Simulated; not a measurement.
**CsGdS2 with total_charge, scf.max_iter changed**

Computed with a plane-wave PAW code (scalar-relativistic, PAW set soft_2): PBEsol+U (Gd 6 eV), collinear spin, 420 eV cutoff, k-mesh 2×2×2. These are the settings of the reference run.

Cell:

```
cell
1.0
    -8.1675    0.0000    0.0000
    -4.0837   -7.0732    0.0000
    -4.0837   -2.3577    7.9369
Cs Gd S
4 4 8
Direct
  0.0000 0.0000 0.5000
  0.5000 0.0000 0.5000
  0.0000 0.5000 0.5000
  0.5000 0.5000 0.5000
  0.0000 0.5000 0.0000
  0.5000 0.5000 0.0000
  0.0000 0.0000 0.0000
  0.5000 0.0000 0.0000
  0.2285 0.2285 0.8146
  0.7285 0.2285 0.8146
  0.2285 0.7285 0.8146
  0.7285 0.7285 0.8146
  0.7715 0.7715 0.1854
  0.2715 0.7715 0.1854
  0.7715 0.2715 0.1854
  0.2715 0.2715 0.1854
```

The reference run of this cell is solved again as a single point with these keys changed:

| key | reference run | changed run |
| --- | --- | --- |
| total_charge | not typed | -6 |
| scf.max_iter | not typed | 50 |

How does the changed run end?



```
               quantity  reference run  changed run
   largest force (eV/Å)           0.00         0.44
   gap on the mesh (eV)           1.73         0.00
moment of the cell (μB)          28.00        29.00
```

The number of electrons differs, so energies aren't compared; an added electron or hole fills part of a band, which makes the cell a metal by count while the gap between the bands stays. It took 13 iterations. The change was made on purpose as a fault (a charge that the system can't hold); the changed values aren't properties of CsGdS2.

Caveats: the reference run: open f or d shells may hold a state above the lowest; a single point, atoms not relaxed again; semilocal functionals make gaps too small and can close them.

Timing: 5 timed runs behind this (inputs of 4 to 16 atoms) took 3.5 to 9.3 s of wall time each (median 5 s), on 8 threads of AMD EPYC 9R45 (Zen 5). For example: PBEsol+U single point (16 atoms), 4.1 s; PBEsol+U cell relaxation (2 runs, 4 atoms), 5 to 9.3 s each. Launch command: `dft run input.yaml --threads 8 --pin off --max-ram 14336MiB --backend cpu --events-out ev --progress --plain --runs-dir out`. The times give a sense of scale, and aren't a controlled comparison. The hosts were shared with other jobs. The program was a development build.
